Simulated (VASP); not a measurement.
Set up this calculation in VASP 6.6.1, as the native input.

* Task: single point
* Functional: PBE
* Dispersion: D3(BJ)
* Potentials or basis: VASP PAW PBE potentials, release 64 (Be, Te)
* Cutoff: 520 eV
* k mesh: 9 × 9 × 1
* Occupations: gaussian, width 0.02 eV
* Spin: no spin polarisation
* Dipole correction: yes
* Further INCAR settings: ALGO = Normal; EDIFF = 1e-06; NBANDS = 11

The structure of BeTe lies in POSCAR:

```
BeTe
1.0
    4.0086720956      0.0000000000      0.0000000000
   -2.0043360478      3.4716118702      0.0000000000
    0.0000000000      0.0000000000     28.0000000000
Be Te
1 1
Direct
    0.3333333333      0.6666666667      0.5000098938
    0.6666666667      0.3333333333      0.4999901062
```

The cell was built by a generator and needn't be a form met in nature.

One way to write it, as run:

INCAR

```
ALGO = Normal
DIPOL = 0.5 0.5 0.500
EDIFF = 1E-6
ENCUT = 520
GGA = PE
IDIPOL = 3
ISIF = 2
ISMEAR = 0
IVDW = 12
LASPH = True
LCHARG = False
LDIPOL = True
LREAL = False
LWAVE = False
NBANDS = 11
NELM = 80
PREC = Accurate
SIGMA = 0.02
```

KPOINTS

```
k-points
0
Gamma
  9 9 1
```

Potentials or basis: VASP PAW PBE potentials, release 64 (Be, Te).

The run is started by

```console
$ cat potpaw_PBE.64/Be/POTCAR potpaw_PBE.64/Te/POTCAR > POTCAR
$ mpirun -np 1 vasp_std > vasp.out
```

It gave:

| Quantity | Value |
| --- | --- |
| Band gap on the k mesh | 3.05 eV, direct |
| Dispersion energy per atom | -0.143 eV |

Caveat: spin-orbit coupling is left out, which moves the levels of the heavy elements.

Run time: 66 s on 1 thread of Intel(R) Xeon(R) Platinum 8559C (Emerald Rapids) (shared host), peak memory 0.47 GiB.
